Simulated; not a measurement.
Polymorphs of BaZr₂O₃

Theory: DFT PBE, scalar-relativistic, plane waves, PAW. All cells share a 420 eV cutoff and Γ-centred k meshes spaced at most about 0.3 Å⁻¹ (about 0.25 or finer for metals, 2π included). No spin polarisation.

Formation energies are uncorrected and refer to the elements' standard structures at the same level (O₂ as a molecule).

All energies are static (0 K, no zero-point motion). Only the structures computed here compete, so a lower one can exist.

Invented guesses were relaxed alike, and ends that match in structure were merged. ΔE counts from the first row. Coordination counts O atoms around Ba and Zr (those within 1.25 times the shortest such distance or 1.15 times the sum of covalent radii; a plus sign parts nearer from farther groups; a slash parts the counts of unlike sites).

```csv
#,reached from,type and space group,atoms,Å³/atom,coordination,ΔE (meV/atom),gap on mesh (eV)
1,"a relaxed cell, shaken at random and relaxed again",Cmcm (No. 63),12,17.9,"Ba 8, Zr 4",0,0.00
2,SrCu2O3 type (Cmmm),Cmmm (No. 65),6,17.3,"Ba 8, Zr 4",25,0.00
3,a cell proposed by chemical analogy,I4mm (No. 107),6,17.8,"Ba 8, Zr 4/1+4",78,0.00
4,a cell proposed by chemical analogy,P-3m1 (No. 164),6,14.4,"Ba 6, Zr 6",128,0.00
```

The lowest: Space group Cmcm (No. 63), orthorhombic, a = 4.296 Å, b = 12.451 Å, c = 8.015 Å. Around Ba lie 8 O at 2.88–2.95 Å, 8 Zr at 3.56–3.68 Å, 2 Ba at 4.05 Å and 2 Zr at 4.21 Å; Zr has 4 O at 2.09–2.18 Å, 3 Zr at 3.12–3.21 Å, 4 Ba at 3.56–3.68 Å, 2 O at 3.99 Å, 1 O at 4.15 Å, 3 Zr at 4.19–4.30 Å, 1 Ba at 4.21 Å and 1 O at 4.38 Å; around O on a site of symmetry m lie 3 Zr at 2.15–2.18 Å and 2 Ba at 2.88–2.95 Å; O on a site of symmetry 2/m has 2 Zr at 2.09 Å and 4 Ba at 2.95 Å. Its energy over the elements is −2.49 eV/atom. Whether it is stable depends on the other phases of the system, which aren't compared here. An observed structure of this formula, if there is one, may be missing.

```
Ba Zr O
1.0
     2.14824   -6.22533    0.00000
     2.14824    6.22533    0.00000
     0.00000    0.00000    8.01523
Ba Zr O
2 4 6
Direct
  0.47744 0.52256 0.75000
  0.52256 0.47744 0.25000
  0.16497 0.83503 0.54991
  0.16497 0.83503 0.95009
  0.83503 0.16497 0.45009
  0.83503 0.16497 0.04991
  0.66760 0.33241 0.53070
  0.66760 0.33241 0.96930
  0.33241 0.66760 0.46930
  0.33241 0.66760 0.03070
  0.00000 0.00000 0.50000
  0.00000 0.00000 0.00000
```

The second: Space group Cmmm (No. 65), orthorhombic, a = 4.332 Å, b = 12.925 Å, c = 3.709 Å. Ba has 8 O at 2.85 Å and 8 Zr at 3.56 Å; Zr has 4 O at 2.13–2.18 Å, 2 Zr at 3.09 Å and 4 Ba at 3.56 Å; around O on a site of symmetry m2m lie 3 Zr at 2.17–2.18 Å and 2 Ba at 2.85 Å; O on a site of symmetry mmm is surrounded by 2 Zr at 2.13 Å and 4 Ba at 2.85 Å. Counting O atoms around Ba and Zr, the first and the second both have Ba 8, Zr 4. Cells relaxed within their symmetry can be saddle points.

```cif
data_structure
_symmetry_space_group_name_H-M 'Cmmm'
_symmetry_Int_Tables_number 65
_cell_length_a 4.3315
_cell_length_b 12.9255
_cell_length_c 3.7088
_cell_angle_alpha 90.000
_cell_angle_beta 90.000
_cell_angle_gamma 90.000
_cell_volume 207.64
loop_
_atom_site_label
_atom_site_type_symbol
_atom_site_symmetry_multiplicity
_atom_site_Wyckoff_symbol
_atom_site_fract_x
_atom_site_fract_y
_atom_site_fract_z
_atom_site_occupancy
Ba1 Ba 2 d 0.00000 0.00000 0.50000 1
Zr1 Zr 4 i 0.00000 0.33532 0.00000 1
O1 O 4 i 0.50000 0.33302 0.00000 1
O2 O 2 b 0.50000 0.00000 0.00000 1
```

Some types were kept out of the candidates beforehand, so the set may lack a known form.
